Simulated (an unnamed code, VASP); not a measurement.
## Two plane-wave programs on ZrC2

INCAR

```
SYSTEM = ZrC2
PREC = Accurate
ENCUT = 600
EDIFF = 1E-7
ISMEAR = 0
SIGMA = 0.1
LREAL = .False.
LASPH = .True.
NELM = 100
ALGO = Normal
ISIF = 3
LWAVE = .False.
LCHARG = .False.
GGA = PE
IBRION = 2
NSW = 90
EDIFFG = -0.04
```

The input KPOINTS:

```
regular mesh
0
Gamma
  6 6 4
  0 0 0
```

File POSCAR:

```
ZrC2
1.0
    3.4019444700      0.0000000000      0.0000000000
    0.0000000000      3.4019444700      0.0000000000
    0.0000000000      0.0000000000      6.8008976900
Zr C
2 4
Direct
    0.0000000000      0.5000000000      0.7290390100
    0.5000000000      0.0000000000      0.2709609900
    0.0000000000      0.5000000000      0.3727150000
    0.5000000000      0.0000000000      0.6272850000
    0.0000000000      0.0000000000      0.0000000000
    0.5000000000      0.5000000000      0.0000000000
```

Input for the unnamed code:

```yaml
crystal:
  lattice:
    - [3.40194447, 0.0, 0.0]
    - [0.0, 3.40194447, 0.0]
    - [0.0, 0.0, 6.80089769]
  atoms:
    - { symbol: Zr, position: [0.0, 0.5, 0.72903901] }
    - { symbol: Zr, position: [0.5, 0.0, 0.27096099] }
    - { symbol: C, position: [0.0, 0.5, 0.372715] }
    - { symbol: C, position: [0.5, 0.0, 0.627285] }
    - { symbol: C, position: [0.0, 0.0, 0.0] }
    - { symbol: C, position: [0.5, 0.5, 0.0] }
basis:
  ecutwfc: 420
kpoints:
  mp_grid: { grid: [6, 6, 4] }
hamiltonian:
  xc: pbe
scf:
  occupations: { method: gaussian, width: 0.1 }
  lower_state_search: "off"
output:
  forces: true
  stress: true
  eigenvalues: true
relax:
  adjacent_minimum: "off"
  f_tol: 0.04
  max_steps: 70
  cell: { stress_tol: 0.4 }
```

Change from the starting cell: species swapped into the ErTe2 type (P4/nmm, No. 129).

Alike in both runs: task relaxation of cell and atoms; functional PBE; k mesh 6 × 6 × 4; occupations gaussian, width 0.1 eV; no spin polarisation.

|  | VASP | unnamed code |
| --- | --- | --- |
| version | VASP 6.6.1 | unnamed code |
| potentials or method | VASP PAW PBE potentials, release 64 (Zr_sv, C) | scalar-relativistic, plane waves, PAW |
| plane-wave cutoff (eV) | 600 | 420 |
| valence electrons in the cell | 40 | 40 |

|  | VASP | unnamed code | unnamed code less VASP |
| --- | --- | --- | --- |
| gap on the k mesh at the Fermi level, each at its own relaxed structure (eV) | none | none | - |
| relaxed volume (Å³/atom) | 11.00 | 11.00 | -0.002 |
| relaxed cell length with the largest relative difference (Å) | 6.371 | 6.385 | +0.0139 |
| energy change over the relaxation (meV/atom) | -251 | -252 | -1.2 |

A gap of «none» marks a metal or a gap that the smearing closes.

Caveats: the volume moved by over 15 %.

How long it took:

|  | unnamed code | VASP |
| --- | --- | --- |
| wall time | 35 s | not given |
| run on | 1 thread | 1 core |
| processor | Arm Neoverse V2 | Intel Xeon Platinum 8259CL (Skylake/Cascade Lake) |
| launch command | `dft run input.yaml --threads 1 --pin off --max-ram 2048MiB --backend cpu --events-out ev --progress --plain --runs-dir out` | `mpirun -np 1 vasp_std > vasp.out` |

Each run was timed once on a shared host, so it is rough. The unnamed code's time covers its whole relaxation, of 9 steps. The unnamed code was a development build. These times show the scale of the cost.
